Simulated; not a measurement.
input.yaml

```yaml
crystal:
  lattice:
    - [0.0, 3.2376509584, 3.2376509584]
    - [3.2376509584, 0.0, 3.2376509584]
    - [3.2376509584, 3.2376509584, 0.0]
  atoms:
    - { symbol: Sn, position: [0.5, 0.5, 0.5] }
    - { symbol: Sn, position: [0.75, 0.75, 0.75] }
hamiltonian:
  xc: pbe
  pseudopotentials:
    kind: paw
    paw:
      Sn: "pseudopotentials/Sn.paw"
basis:
  ecutwfc: 420
  fft_grid_basis: typed
kpoints:
  mp_grid: { grid: [14, 14, 14], shift: [0, 0, 0] }
magnetization:
  spin_polarized: false
scf:
  occupations: { method: fermi_dirac, width: 0.1 }
output:
  stress: true
```

Terminal output

```
Engine: dft, x86_64-unknown-linux-gnu
Pseudopotentials: kind: paw
Pseudopotential: Sn, paw, valence charge 14, recommended cutoff 420 eV (normal) 
Functional definition: PBE
  parameter kappa = 0.804
  parameter beta = 0.06672455060314922
  exchange = pbe_x(kappa = kappa, mu = beta*pi^2/3)
  correlation = pbe_c(beta = beta)
Crystal: 2 atoms, lattice volume = 67.877 Å³
Basis set: ecut = 420 eV, 1363 PW (Γ)
Bands: 18, of which v1, the nominal top of the filled ones, is band 14 counted from 1 (13 counted from 0)
Symmetry: 48 space group operations
Space group: Fd-3m (ITA 227), of the structure as read, at distance tolerance 4.1e-5 Å
k-points: 104 of 2744
Non-local potential: Sn, projectors of the file, l = 0: 2, l = 1: 2, l = 2: 2, l = 3: 2
PAW form: soft (Blöchl's): semilocal exchange-correlation on the pseudo side does not see the compensation charge
PAW one-centre angular grid: Sn, 590 points (default); XC on 64 Gauss nodes
Initial density: superposition of atomic densities (neutral atoms: chi_scale 0, normalization atom), corrected by the library's trained network
Initial wavefunctions: pseudopotential atomic-orbital guess
Functional: x = pbe(κ = 0.804, μ = 0.2195149727645171), c = pbe(β = 0.06672455060314922)
SCF iter   1: F=—  HF=-12048.368391 eV  |F-HF|=—  |Δ(HF+E_count)|=         —  Δρ=6.96e-4  dr2=4.52e-4  ethr=1.77e-3  ⟨swp⟩=5.8  Hψ=9826  notcnv=0
SCF iter   2: F=—  HF=-12048.367364 eV  |F-HF|=—  |Δ(HF+E_count)|=   1.03e-3  Δρ=5.33e-4  dr2=3.93e-4  ethr=1.62e-6  ⟨swp⟩=2.0  Hψ=4183  notcnv=0
SCF iter   3: F=—  HF=-12048.367467 eV  |F-HF|=—  |Δ(HF+E_count)|=   1.02e-4  Δρ=3.19e-4  dr2=1.86e-4  ethr=1.40e-6  ⟨swp⟩=2.6  Hψ=3307  notcnv=0
SCF iter   4: F=—  HF=-12048.367581 eV  |F-HF|=—  |Δ(HF+E_count)|=   1.14e-4  Δρ=2.01e-4  dr2=4.10e-5  ethr=6.65e-7  ⟨swp⟩=3.0  Hψ=3401  notcnv=0
SCF iter   5: F=—  HF=-12048.367618 eV  |F-HF|=—  |Δ(HF+E_count)|=   3.73e-5  Δρ=1.22e-4  dr2=6.98e-6  ethr=1.47e-7  ⟨swp⟩=2.0  Hψ=2316  notcnv=0
SCF iter   6: F=—  HF=-12048.367616 eV  |F-HF|=—  |Δ(HF+E_count)|=   2.15e-6  Δρ=3.22e-5  dr2=5.69e-7  ethr=2.49e-8  ⟨swp⟩=2.0  Hψ=3238  notcnv=0
SCF iter   7: F=-12048.367616 eV  HF=-12048.367616 eV  |F-HF|=6.25e-9  |Δ(HF+E_count)|=   2.03e-7  Δρ=4.81e-6  dr2=1.40e-8  ethr=3.57e-10  ⟨swp⟩=3.7  Hψ=7555  notcnv=0
SCF 1 converged in 7 iterations: F = -12048.367616 eV  dr2 = 1.40e-8
SCF converged after 7 iterations
Free energy (F): -12048.367616 eV
Harris-Foulkes:  -12048.367616 eV  (|F-HF|=6.25e-9)
Internal energy: -12048.363488 eV  (E = F + TS)
E sigma→0 (E₀):  -12048.365552 eV
Entropy (-TS):   -0.004128 eV (-2.064 meV/atom)
Fermi energy:    7.981613 eV
--- Per-component energies (eV) ---
  E_band       = -245.995162
  E_kinetic    = 375.184762
  E_local      = -2293.122562  (includes V_loc(G=0)·N_el)
  E_nonlocal   = -63.853256
  E_hartree    = 1321.613582
  E_xc         = -764.285897
  E_vxc        = -191.335075  (∫ρ·V_xc dr)
  E_paw        = -8276.005811  (= ΣΔE_a)
  E_vpaw       = -716.088860  (= ΣTr[D̂ρ^β])
  E_aug_tail   = -0.000001  (compensation charges beyond the density's cutoff)
  E_ewald      = -2347.894305
  E_smearing   = -0.004128  (= −TS)
  E_closure    = -0.000000  (closes the sum)
  Σ components = -12048.367616   (vs F -12048.367616, Δ=0.00e0)
--- Stress (GPa, compression-positive) ---
        3.602560       0.000000      -0.000000
        0.000000       3.602560       0.000000
        0.000000      -0.000000       3.602560
  P = ⅓ Tr σ = 3.6026 GPa (36.026 kbar)
```

Timing: the PBE equation of state behind this (2 atoms in its input) took 8.6 s of wall time on one thread (processor not recorded). The program was a development build.
